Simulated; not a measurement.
All numbers below come from DFT PBE, scalar-relativistic, plane waves, PAW. All cells share a 420 eV cutoff and Γ-centred k meshes spaced at most about 0.3 Å⁻¹ (about 0.25 or finer for metals, 2π included). No spin polarisation.

Temperature and zero-point effects are left out.

Two relaxed structures of Sc3Te:

A.

```yaml
crystal:
  lattice:
    - [-2.15884, 2.15884, 4.94357]
    - [2.15884, -2.15884, 4.94357]
    - [2.15884, 2.15884, -4.94357]
  atoms:
    - { symbol: Sc, position: [0.50000, 0.50000, 0.00000] }
    - { symbol: Sc, position: [0.25000, 0.75000, 0.50000] }
    - { symbol: Sc, position: [0.75000, 0.25000, 0.50000] }
    - { symbol: Te, position: [0.00000, 0.00000, 0.00000] }
```

B.

```yaml
crystal:
  lattice:
    - [6.36757, 0.00000, 0.00000]
    - [-3.18378, 5.51448, 0.00000]
    - [0.00000, 0.00000, 5.10651]
  atoms:
    - { symbol: Sc, position: [0.33426, 0.16713, 0.75000] }
    - { symbol: Sc, position: [0.83287, 0.16713, 0.75000] }
    - { symbol: Sc, position: [0.83287, 0.66574, 0.75000] }
    - { symbol: Sc, position: [0.66574, 0.83287, 0.25000] }
    - { symbol: Sc, position: [0.16713, 0.83287, 0.25000] }
    - { symbol: Sc, position: [0.16713, 0.33426, 0.25000] }
    - { symbol: Te, position: [0.66667, 0.33333, 0.25000] }
    - { symbol: Te, position: [0.33333, 0.66667, 0.75000] }
```

Question: Which form is favoured at zero pressure, and by what margin per atom?

Answer: A is lower, by 21 meV/atom. A has the TiAl3 (D0_22) type, space group I4/mmm (No. 139), 23.0 Å³/atom and no gap on its mesh; B has the Ni3Sn (D0_19) type, space group P6_3/mmc (No. 194), 22.4 Å³/atom and no gap. In A, around Sc on a site of symmetry 4/mmm lie 4 Te at 3.05 Å and 8 Sc at 3.28 Å; Sc on a site of symmetry -4m2 has 4 Sc at 3.05 Å, 4 Sc at 3.28 Å and 4 Te at 3.28 Å; around Te lie 4 Sc at 3.05 Å and 8 Sc at 3.28 Å. In B, Sc has 4 Te at 3.14–3.18 Å and 8 Sc at 3.15–3.19 Å; Te is surrounded by 12 Sc at 3.14–3.18 Å. Origin: A, invented; B, reached from a Materials Project cell. Shaken at random and relaxed again, B came back.

For metals, differences of a few meV/atom aren't resolved. These runs have no spin–orbit coupling, which can matter for Te. Cells without such a test can be saddle points.
